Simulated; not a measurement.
**Structure search for Li3Ta2O**

The calculation used DFT PBE, scalar-relativistic, plane waves, PAW. All cells share a 420 eV cutoff and Γ-centred k meshes spaced at most about 0.3 Å⁻¹ (about 0.25 or finer for metals, 2π included). No spin polarisation.

Formation energies are uncorrected and refer to the elements' standard structures at the same level (O₂ as a molecule).

These are static total energies at zero pressure. Only the structures computed here compete, so a lower one can exist. These runs have no spin–orbit coupling, which can matter for Ta. A magnetic state wasn't ruled out in cells without spin, among them P-3m1, P4/mmm, P-4m2, R-3m, P6/mmm.

Invented guesses were relaxed alike, and ends that match in structure were merged. ΔE counts from the first row. Coordination counts Li or Ta atoms around O (for each partner element, those within 1.25 times its shortest distance or 1.15 times the sum of covalent radii, where it is the nearest in units of that sum or under 1.3; the shortest distance is added where it exceeds 1.18 times the sum of covalent radii). The ends were matched against large subsets of the Crystallography Open Database and the Materials Project, so a missing match doesn't prove that a structure is unreported.

| # | reached from | type and space group | atoms | Å³/atom | coordination | ΔE (meV/atom) | gap on mesh (eV) | in databases |
| --- | --- | --- | --- | --- | --- | --- | --- | --- |
| 1 | K3I2Br type (P-3m1) | P-3m1 (No. 164) | 6 | 15.1 | O 6 | 0 | 0.00 | no match |
| 2 | random cell | P4/mmm (No. 123) | 6 | 17.6 | O 4 | 169 | 0.00 | no match |
| 3 | Zr2CuSb3 type (P-4m2) | P-4m2 (No. 115) | 6 | 13.9 | O 8 | 201 | 0.00 | no match |
| 4 | random cell | R-3m (No. 166) | 6 | 12.8 | O 12 from 2.3 Å | 478 | 0.00 | no match |
| 5 | ScB2Ir3 type (P6/mmm) | P6/mmm (No. 191) | 6 | 16.2 | O 6 | 1036 | 0.00 | no match |

The lowest: Space group P-3m1 (No. 164), trigonal, a = 2.823 Å, c = 13.164 Å. Li on a site of symmetry -3m has 6 Li at 2.82 Å and 6 Ta at 3.08 Å; around Li on a site of symmetry 3m lie 3 O at 1.85 Å, 3 Li at 2.40 Å, 6 Li at 2.82 Å, 3 O at 3.38 Å and 3 Ta at 3.49 Å; Ta is surrounded by 6 Ta at 2.82 Å, 3 Li at 3.08 Å and 3 Li at 3.49 Å; O has 6 Li at 1.85 Å. Its energy over the elements is −0.30 eV/atom. Whether it is stable depends on the other phases of the system, which aren't compared here. An observed structure of this formula, if there is one, may be missing.

```
CELL_PARAMETERS angstrom
2.82273 0.00000 0.00000
-1.41137 2.44456 0.00000
0.00000 0.00000 13.16418
ATOMIC_POSITIONS crystal
Li 0.00000 0.00000 0.50000
Li 0.33333 0.66667 0.06714
Li 0.66667 0.33333 0.93286
Ta 0.33333 0.66667 0.69882
Ta 0.66667 0.33333 0.30118
O 0.00000 0.00000 0.00000
```

The second: Space group P4/mmm (No. 123), tetragonal, a = 4.115 Å, c = 6.242 Å. Li on a site of symmetry 4mm has 1 Li at 2.35 Å, 4 Ta at 2.83 Å and 4 Li at 3.14 Å; Li on a site of symmetry 4/mmm has 2 O at 3.12 Å and 8 Li at 3.14 Å; Ta has 2 O at 2.06 Å, 4 Li at 2.83 Å and 4 Ta at 2.91 Å; O has 4 Ta at 2.06 Å and 2 Li at 3.12 Å. Counting Li or Ta atoms around O, the first has O 6 and the second has O 4. Cells relaxed within their symmetry can be saddle points.

Space group P4/mmm (No. 123). a = 4.115 Å, b = 4.115 Å, c = 6.242 Å, α = 90.00°, β = 90.00°, γ = 90.00°
```tsv
atom	site	symmetry	x	y	z
Li	2g	4mm	0.0000	0.0000	0.3114
Li	1d	4/mmm	0.5000	0.5000	0.5000
Ta	2f	mmm.	0.5000	0.0000	0.0000
O	1c	4/mmm	0.5000	0.5000	0.0000
```

Some types were kept out of the candidates beforehand, so the set may lack a known form.
